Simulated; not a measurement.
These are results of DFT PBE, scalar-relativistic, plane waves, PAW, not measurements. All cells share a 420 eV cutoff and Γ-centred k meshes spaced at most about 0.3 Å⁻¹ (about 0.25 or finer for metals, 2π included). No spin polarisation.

Temperature and zero-point effects are left out.

Two forms of Mg2ZnS3 were relaxed alike.

A.

Space group Pmm2 (No. 25). a = 3.443 Å, b = 3.527 Å, c = 9.856 Å, α = 90.00°, β = 90.00°, γ = 90.00°
```tsv
atom	site	symmetry	x	y	z
Mg	1a	mm2	0.0000	0.0000	0.9692
Mg	1b	mm2	0.0000	0.5000	0.6393
Zn	1c	mm2	0.5000	0.0000	0.3173
S	1d	mm2	0.5000	0.5000	0.8530
S	1d	mm2	0.5000	0.5000	0.1746
S	1c	mm2	0.5000	0.0000	0.5467
```

B.

Space group P4/mmm (No. 123). a = 3.572 Å, b = 3.572 Å, c = 10.565 Å, α = 90.00°, β = 90.00°, γ = 90.00°
```json
{"atom": "Mg", "site": "2g", "symmetry": "4mm", "x": "0.0000", "y": "0.0000", "z": "0.7823"}
{"atom": "Zn", "site": "1d", "symmetry": "4/mmm", "x": "0.5000", "y": "0.5000", "z": "0.5000"}
{"atom": "S", "site": "1a", "symmetry": "4/mmm", "x": "0.0000", "y": "0.0000", "z": "0.0000"}
{"atom": "S", "site": "2h", "symmetry": "4mm", "x": "0.5000", "y": "0.5000", "z": "0.2920"}
```

Question: Which would you expect to be lower, and how large is the difference?

Answer: A is lower, by 174 meV/atom. A has space group Pmm2 (No. 25), 19.9 Å³/atom and a gap of 0.17 eV on its mesh; B has space group P4/mmm (No. 123), 22.5 Å³/atom and no gap. Counting S atoms around Mg and Zn (those within 1.25 times the shortest such distance or 1.15 times the sum of covalent radii; a plus sign parts nearer from farther groups; a slash parts the counts of unlike sites), A has Mg 6/4+4, Zn 3 and B has Mg 1+4, Zn 2. The denser one is the lower, and pressure would at first widen the difference. In A, Mg on its first site has 4 S at 2.72 Å and 4 S at 3.19 Å; around Zn lie 3 S at 2.26 Å; around S on its first site lie 6 Mg at 2.72 Å, 1 S at 3.17 Å and 6 S at 3.44–3.53 Å; 3 more sites not described. In B, Mg is surrounded by 1 S at 2.30 Å and 4 S at 2.65 Å; around Zn lie 2 S at 2.20 Å; S on a site of symmetry 4/mmm is surrounded by 2 Mg at 2.30 Å; 1 more site not described. Both come from invented guesses. The lowest form computed isn't among them: it has space group P-4m2 (No. 115), 24.1 Å³/atom and lies 90 meV/atom below the best shown.

Kohn–Sham gaps at this level usually fall short of measured ones. The zero gap of P4/mmm may come from the functional, which often closes small gaps. Cells relaxed within their symmetry can be saddle points. Some candidate types were left out of the draw beforehand, so a known form may be missing.
